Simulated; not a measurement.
BiF3 (Fm-3m): G0W0 and the choice of datasets

```xyz
4
Lattice="0.0000 2.9300 2.9300 2.9300 0.0000 2.9300 2.9300 2.9300 0.0000" Properties=species:S:1:pos:R:3 pbc="T T T"
Bi    0.0000    0.0000    0.0000
F     1.4650    1.4650    1.4650
F     2.9300    2.9300    2.9300
F     4.3950    4.3950    4.3950
```

Held fixed:

| Property | Result |
| --- | --- |
| orbitals | PBE |
| k mesh | 4×4×4 |
| empty bands | 324 |
| response cutoff | 200 eV |
| frequencies | contour deformation |
| q → 0 term | analytic weight of Carrier, Rohra and Görling |
| band sums | cut at the band count |
| spin-orbit coupling | off |

The gap is read from k = (0.25, -0.5, -0.25) to k = (0, 0.25, 0.25), linearised, between the Kohn-Sham band edges among the points solved. The direct gap is read between the top filled and lowest empty Kohn-Sham band at Γ. ε∞ is the electronic dielectric constant on this mesh.

```csv
"datasets, wave cutoff",KS gap (eV),G0W0 gap (eV),direct at Γ (eV),ε∞
"all-electron, 3630 eV",3.82,5.26,8.21,4.6
"hard PAW, 700 eV",3.82,5.26,8.21,4.6
"hand-made PAW, accurate, 1300 eV",3.83,5.28,8.23,4.6
"hand-made PAW, 1050 eV",3.83,5.28,8.23,4.6
"JTH PAW, 700 eV",3.81,5.23,8.24,4.6
"soft PAW (1st gen.), 420 eV",3.82,5.26,8.24,4.6
"norm-conserving, 1320 eV",3.80,4.70,7.74,4.6
```

Farthest from all-electron, 3630 eV in the G0W0 gap: norm-conserving, 1320 eV (-0.56 eV). The nearest differs by 0.000 eV.

The cell is a model at fixed atoms and needn't be the relaxed known crystal. Soft PAW datasets can miss an all-electron G0W0 gap by more than 5 %. With norm-conserving pseudopotentials the core–valence exchange is only approximate, which can shift gaps by tenths of an eV and RPA lattice constants by most of a per cent. Points k are given in fractions of the reciprocal vectors. The mesh is coarse, so these are values at the stated settings, not converged ones. Band sums or response are cut, so the gap isn't at its basis limit. The gap is read on the mesh, and the crystal's band edges can lie off it. Meshes this coarse can overestimate the dielectric constant by a tenth and more.
